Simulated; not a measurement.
CsCl-type LaS

Method: PBE, scalar-relativistic; no spin polarisation; PAW, 420 eV, 10×10×10 k-mesh, Gaussian smearing of 0.05 eV. The datasets are the program's generated set soft_2.

```
La S
1.0
     3.57788    0.00000    0.00000
     0.00000    3.57788    0.00000
     0.00000    0.00000    3.57788
La S
1 1
Direct
  0.00000 0.00000 0.00000
  0.50000 0.50000 0.50000
```

The start was a prototype's sites filled with these elements. The Crystallography Open Database lists the compound in space group Fm-3m (rock salt), so this is a trial structure.

The run above is the reference. The same cell was run again with other input settings; several of them aren't fit for production, so the rows show the settings' effect and aren't properties of the material.

```tsv
keys changed	outcome	ΔE (meV/atom)	P (GPa)	gap on the mesh (eV)	cell moment (μB)	largest force component (eV/Å)	SCF iterations	rough core-seconds	new warnings
none (reference)	converged	0.0	0.0	metal	–	0.000	–	–	–
basis.ecutwfc: 420 → "500 eV"; scf.convergence.dr2_threshold: 1e-11	converged	-0.2	0.0	metal	–	0.000	8	4	–
basis.ecutwfc: 420 → "250 eV"	converged	156.2	0.1	metal	–	0.000	6	1.7	cutoff below recommended
scf.mixing.preconditioner: "kerker"	converged	0.0	0.0	metal	–	0.000	6	1.9	–
basis.ecutwfc: 420 → "400 eV"	converged	0.1	0.0	metal	–	0.000	6	1.9	cutoff below recommended
```

These changes also left energy (to 0.1 meV/atom), pressure, gap, moment and forces as in the reference: scf.eigensolver.kind: "davidson"; basis.precision: "f64" | accuracy: "medium" | crystal.symmetry: {"detect": false}.

ΔE is the energy with the smearing extrapolated to zero. It is left out where the change alters the Hamiltonian or the spin treatment. The varied runs start from atomic densities (corrected by the program's trained start where that serves), with the default search for lower states unless a row changes it.

(1) What happens with these changes: hamiltonian.hubbard: {"sites": [{"species": "La", "l": "f", "u_eff": 4.0}], "double_counting": "fll"}?

Answer:

(1) outcome converged, P (GPa) 1.8, gap on the mesh (eV) metal, largest force component (eV/Å) 0.000, SCF iterations 6, rough core-seconds 4, new warnings filled band counts differ across k points.

Changing scf.mixing.preconditioner only steers the path to self-consistency, so the energy stays within 0.5 meV/atom.

1 further run (cut off, refused for memory, with changed atoms or starts, or in doubt) is left out.

Of the reference: Spin–orbit coupling, which matters for such heavy elements, is left out. The cell is a metal with an odd number of electrons, and spin polarisation wasn't tried.

Hardware for the timed runs behind this: 2 threads of Arm Neoverse V1. The hosts were shared with other jobs. The program was a development build.
